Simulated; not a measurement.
# TlCl: a single-point run

Wanted: a converged single-point run for TlCl, and a check of what comes out. The structure is shown as the input types it. The cell is built on a prototype (rocksalt) and needn't be the phase found in nature.

Program: an electronic-structure code. Level of theory: density functional or hybrid calculation with the settings of its input, plane waves (as first typed). These are calculated values, not measurements.

5 further runs of the same task are left out: 2 for a known fault of the program, 3 that didn't finish.

### Step 1. Starting point

Symmetry: Fm-3m, No. 225, cubic system. Conventional cell: a = 6.433 Å, b = 6.433 Å, c = 6.433 Å, α = 90.00°, β = 90.00°, γ = 90.00°. Around Tl (site symmetry m-3m) lie 6 Cl at 3.22 Å. Around Cl (site symmetry m-3m) lie 6 Tl at 3.22 Å.

Structure file:

```cif
data_structure
_symmetry_space_group_name_H-M 'Fm-3m'
_symmetry_Int_Tables_number 225
_cell_length_a 6.4327
_cell_length_b 6.4327
_cell_length_c 6.4327
_cell_angle_alpha 90.000
_cell_angle_beta 90.000
_cell_angle_gamma 90.000
_cell_volume 266.18
loop_
_atom_site_label
_atom_site_type_symbol
_atom_site_symmetry_multiplicity
_atom_site_Wyckoff_symbol
_atom_site_fract_x
_atom_site_fract_y
_atom_site_fract_z
_atom_site_occupancy
Tl1 Tl 4 a 0.00000 0.00000 0.00000 1
Cl1 Cl 4 b 0.50000 0.00000 0.00000 1
```

### Step 2. Running it

input.yaml

```yaml
crystal:
  lattice:
    - [0.0, 3.2163560196, 3.2163560196]
    - [3.2163560196, 0.0, 3.2163560196]
    - [3.2163560196, 3.2163560196, 0.0]
  atoms:
    - { symbol: Tl, position: [0.0, 0.0, 0.0] }
    - { symbol: Cl, position: [0.5, 0.5, 0.5] }
kpoints:
  mp_grid: { grid: [6, 6, 6] }
hamiltonian:
  xc: pbesol
scf:
  occupations: { method: fixed }
  n_extra_bands: 4
  max_iter: 72
output:
  forces: true
  stress: true
  eigenvalues: true
basis:
  ecutrho_ratio: 1
```

Started as:

```sh
$ dft run input.yaml --threads 4 --pin off --max-ram 3686MiB --backend cpu --events-out ev --progress --plain --runs-dir out
```

What happens when this is run?

This run ends as converged, with warnings (cutoff below recommended). Its log warns: «basis.ecutrho_ratio = 1 (ecutrho = 420 eV) is below the records' recommended 1680 eV»

The suspect setting: basis.ecutrho_ratio is 1. The density grid can't hold the products of the orbitals.

To check: delete basis.ecutrho_ratio (the default then holds).

Run times: of two timed runs behind this (inputs of 2 atoms), the shorter took 1.8 s of wall time and the longer 2.2 s, on 4 threads (processor not recorded). For example: PBEsol single point, 1.8 s. The program was a development build.
